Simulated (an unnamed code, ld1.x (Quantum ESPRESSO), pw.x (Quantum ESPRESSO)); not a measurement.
**What a changed setting does to a pw.x run (bcc Au)**

Potential: PAW, ld1.x (Quantum ESPRESSO) 7.5, LDA (PW92); core [Xe] 4f14, reference 5d10 6s1 6p0; waves: 6s (bound): rcut 2.50, rcutus 2.65 bohr; 6s channel at 2.85 Ry: rcut 2.50, rcutus 2.65 bohr; 6p (bound, empty): rcut 2.75, rcutus 3.20 bohr; 6p channel at 1.85 Ry: rcut 2.75, rcutus 3.20 bohr; 5d (bound): rcut 2.10, rcutus 2.60 bohr; 5d channel at 1.55 Ry: rcut 2.10, rcutus 2.60 bohr; local part: all-electron potential smoothed inside 2.15 bohr (lloc = -2); core correction: a·sin(br)/r model core inside 2.30 bohr; augmentation: PSQ, inside the norm-conserving radii.

The reference run (k-mesh 14³, cutoffs 40/320 Ry, Fermi–Dirac 0.01 Ry, mixing_beta 0.4, conv_thr 1e-9, no spin) gives 2.70 GPa at 16.597 Å³/atom, where all-electron LAPW gives 0.01 GPa. This run, with its own iteration cap, changes k-mesh points per axis to 1, a wrong or extreme entry chosen on purpose.

```
&control
  calculation='scf', prefix='x', pseudo_dir='./', outdir='./tmp', tstress=.true., disk_io='none'
/
&system
  ibrav=0, nat=1, ntyp=1, ecutwfc=40, ecutrho=320, nbnd=13,
  occupations='smearing', smearing='fd', degauss=0.01
/
&electrons
  conv_thr=1e-09, mixing_beta=0.4, electron_maxstep=70
/
ATOMIC_SPECIES
Au 1.0 Au.UPF
CELL_PARAMETERS angstrom
  -1.60690376 1.60690376 1.60690376
  1.60690376 -1.60690376 1.60690376
  1.60690376 1.60690376 -1.60690376
ATOMIC_POSITIONS crystal
Au 0.0000 0.0000 0.0000
K_POINTS automatic
1 1 1 0 0 0
```

```bash
pw.x < Au.scf.in > Au.scf.out
```

Problem. How does the run end?

Solution. It converges in 9 iterations; the free energy moves by -11.47 eV/atom and the pressure by -101.01 GPa. The result is not a property of the crystal.

```
Message from routine setup:
     using ibrav=0 with symmetry is DISCOURAGED, use correct ibrav instead
     lattice parameter (alat)  =       5.2596  a.u.
     unit-cell volume          =     112.0021 (a.u.)^3
     number of electrons       =        11.00
     number of Kohn-Sham states=           13
     kinetic-energy cutoff     =      40.0000  Ry
     charge density cutoff     =     320.0000  Ry
     scf convergence threshold =      1.0E-09
     Exchange-correlation= SLA  PW   NOGX NOGC
     number of k points=     1  Fermi-Dirac smearing, width (Ry)=  0.0100
     iteration #  1     ecut=    40.00 Ry     beta= 0.40
     total energy              =    -755.08207056 Ry
     estimated scf accuracy    <       0.10005472 Ry
     iteration #  2     ecut=    40.00 Ry     beta= 0.40
     total energy              =    -755.08560183 Ry
     estimated scf accuracy    <       0.01177038 Ry
     iteration #  3     ecut=    40.00 Ry     beta= 0.40
     total energy              =    -755.08718050 Ry
     estimated scf accuracy    <       0.00089625 Ry
     iteration #  4     ecut=    40.00 Ry     beta= 0.40
     total energy              =    -755.08723055 Ry
     estimated scf accuracy    <       0.00000274 Ry
     iteration #  5     ecut=    40.00 Ry     beta= 0.40
     total energy              =    -755.08723369 Ry
     estimated scf accuracy    <       0.00000050 Ry
     iteration #  6     ecut=    40.00 Ry     beta= 0.40
     total energy              =    -755.08723382 Ry
     estimated scf accuracy    <       0.00000035 Ry
     iteration #  7     ecut=    40.00 Ry     beta= 0.40
     total energy              =    -755.08723383 Ry
     estimated scf accuracy    <          2.8E-09 Ry
     iteration #  8     ecut=    40.00 Ry     beta= 0.40
     total energy              =    -755.08723383 Ry
     estimated scf accuracy    <          1.1E-09 Ry
     iteration #  9     ecut=    40.00 Ry     beta= 0.40
     the Fermi energy is    12.6166 ev
!    total energy              =    -755.08723383 Ry
     estimated scf accuracy    <          1.8E-11 Ry
     smearing contrib. (-TS)   =      -0.02249406 Ry
     convergence has been achieved in   9 iterations
          total   stress  (Ry/bohr**3)                   (kbar)     P=     -983.06
     Message from routine punch:
     Nothing written, as per user request (disk_io='none')
```

The run took about 1.8 s on one core of a shared host (Neoverse-V1, 64 threads, 495 GiB, load 23).
